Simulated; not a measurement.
Cs, diamond: geometry optimisation

Computed with an electronic-structure code, DFT, PBE, plane waves (420 eV) with PAW, scalar-relativistic.

k-point mesh 5×5×5, Fermi-Dirac smearing 0.1 eV, no spin polarisation. Cell and atoms relax.

Starting structure:

```yaml
crystal:
  lattice:
    - [0.0, 5.3027061682, 5.3027061682]
    - [5.3027061682, 0.0, 5.3027061682]
    - [5.3027061682, 5.3027061682, 0.0]
  atoms:
    - { symbol: Cs, position: [0.125, 0.125, 0.125] }
    - { symbol: Cs, position: [0.875, 0.875, 0.875] }
hamiltonian:
  xc: pbe
  pseudopotentials:
    kind: paw
    paw:
      Cs: "pseudopotentials/Cs.paw"
basis:
  ecutwfc: 420
  fft_grid_basis: typed
kpoints:
  mp_grid: { grid: [5, 5, 5], shift: [0, 0, 0] }
magnetization:
  spin_polarized: false
scf:
  occupations: { method: fermi_dirac, width: 0.1 }
relax:
  max_steps: 60
  f_tol: 0.01
  cell: {}
output:
  write_density: true
  write_potential: true
  elf: true
  volumetric_format: npy
```

Problem. The pressure at the start is 0.2 GPa. By how much does the volume change?

Solution. From 149.11 to 185.18 Å³ per atom, 24.2 %. The final cell has a = 11.400 Å.

Problem. How much energy does the relaxation gain?

Solution. 21.8 meV per atom.

Time and hardware: the PBE relaxation behind this (2 atoms in its input) took 29 s (wall time) on one thread of Intel Xeon Platinum 8259CL (Skylake/Cascade Lake). Command: `dft run input.yaml --threads 1 --pin off --max-ram 3584MiB --backend cpu --events-out ev --progress --plain --runs-dir out`. The host was shared, and the program was a development build.
